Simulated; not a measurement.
An ordered 4-atom cell of LiAlO2 on the rocksalt lattice (R-3m) (r2SCAN geometry), in the program:

```
Li Al O
1.0
     1.39833    0.80732    4.72018
    -1.39833    0.80732    4.72018
     0.00000   -1.61465    4.72018
Li Al O
1 1 2
Cartesian
  1.3983 0.8073 4.7202
  0.0000 0.0000 7.0803
  0.0000 0.0000 3.3767
  0.0000 0.0000 10.7839
```

G0W0@PBE with 120 empty bands, a screening cutoff of 140 eV and a 6×6×6 mesh (PAW, contour deformation) gives 9.373 eV over the mesh points, from a PBE gap of 6.614 eV; it sums over 129 bands with 129 plane waves in the screening and a wave cutoff of 420 eV. No extrapolation in bands, cutoff or mesh was made for G0W0. No spin polarisation. The prototype was imposed, so other structures may be more stable.

(1) Estimate the gap with potentials of the kind norm-conserving.

(2) Estimate the gap with frequency model Godby-Needs pole.

Answers

(1) 9.405 eV (+0.032 eV), from a Kohn-Sham gap of 6.625 eV.

(2) 9.338 eV (-0.035 eV), from a Kohn-Sham gap of 6.614 eV.

Timing: 3 timed runs behind this (inputs of 4 atoms) needed 2.8 to 9.9 min of wall time each, on 2 threads of Intel Xeon Platinum 8259CL (Skylake/Cascade Lake). The hosts were shared with other jobs. The program was a development build.
